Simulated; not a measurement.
The calculation used DFT PBE+D3(BJ), scalar-relativistic, plane waves, PAW. All cells share a 420 eV cutoff and Γ-centred k meshes spaced at most about 0.3 Å⁻¹ (about 0.25 or finer for metals, 2π included). No spin polarisation in the final relaxations.

All energies are static (0 K, no zero-point motion). All come from trial cells, and lower structures may exist.

Question: Which of these relaxed structures of GaAs is the lowest in energy?
A. Space group P6_3/mmc (No. 194), hexagonal, a = 4.080 Å, c = 7.032 Å. Ga is surrounded by 3 As at 2.36 Å; around As lie 3 Ga at 2.36 Å.
B. Space group P-6m2 (No. 187), hexagonal, a = 4.073 Å, c = 4.376 Å. Ga has 3 As at 2.35 Å; around As lie 3 Ga at 2.35 Å.

Answer: A. It has space group P6_3/mmc (No. 194); the next, B, with space group P-6m2 (No. 187), lies 70 meV/atom higher. Counting As atoms around Ga (those within 1.25 times the shortest such distance or 1.15 times the sum of covalent radii), the lowest and the next both have Ga 3. Even the lowest lies +0.20 eV/atom against the elements.

Cells relaxed within their symmetry can be saddle points. The part of the Crystallography Open Database at hand lists GaAs in space group No. 216, which no cell shown has. Some structure types and database cells were kept out of the candidates from the start, so a known form may be missing.

Cost: of two of the runs behind this (PBE+D3(BJ) cell relaxation; inputs of 2 to 4 atoms), the shorter took 76 s of wall time and the longer 19 min, on one thread of Arm Neoverse N1. Launch command: `dft run input.yaml --threads 1 --pin off --max-ram 2560MiB --backend cpu --events-out ev --progress --plain --runs-dir out`. The hosts were shared with other jobs. The program was a development build.
